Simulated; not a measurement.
ZrP2: from a trial structure to a relaxed crystal

Theory: DFT PBE, scalar-relativistic, plane waves, PAW. Cutoff 420 eV, Γ-centred k mesh, Gaussian smearing, no spin polarisation in the final step.

The start puts ZrP2 on the ThSi2 structure type (I4_1/amd, No. 141), with Zr in place of Th, P in place of Si, at a guessed volume.

```
CELL_PARAMETERS angstrom
-1.93568 1.93568 6.73031
1.93568 -1.93568 6.73031
1.93568 1.93568 -6.73031
ATOMIC_POSITIONS crystal
Zr 0.00000 0.00000 0.00000
Zr 0.75000 0.25000 0.50000
P 0.41650 0.41650 0.00000
P 0.16650 0.66650 0.50000
P 0.33350 0.83350 0.50000
P 0.58350 0.58350 0.00000
```

Cell and atoms relax at zero pressure; the relaxation can't lower the symmetry of the start.

Formation energies are uncorrected and refer to the elements' standard structures at the same level.

Question: What does it relax into?

Answer: It keeps I4_1/amd (No. 141), but not the shape of the type it started on. Conventional cell: a = 3.496 Å, c = 20.296 Å. Zr has 8 P at 2.72 Å; P has 1 P at 2.29 Å and 4 Zr at 2.72 Å.

```xyz
6
Lattice="-1.7479 1.7479 10.1480 1.7479 -1.7479 10.1480 1.7479 1.7479 -10.1480" Properties=species:S:1:pos:R:3 pbc="T T T"
Zr    0.0000    0.0000    0.0000
Zr    0.0000    1.7479    5.0740
P     0.0000    0.0000    9.0047
P     1.7479    0.0000    3.9306
P     1.7479    0.0000    6.2174
P     0.0000    0.0000   11.2914
```

Question: What are its volume, energy, density and gap?

Answer: The volume per atom is 20.7 Å³ and the density is 4.1 g/cm³. The energy over the elements is -0.63 eV/atom. The gap on the 16×16×16 mesh is 0 eV (a metal).

The final run used a 16×16×16 mesh on its 6-atom cell and 0.10 eV smearing. For metals, differences of a few meV/atom aren't resolved. Weakly bound directions are ill-defined at this level, which has no dispersion term. A structure relaxed within its symmetry needn't be a true minimum. The steps took of the order of 30 core-minutes in all.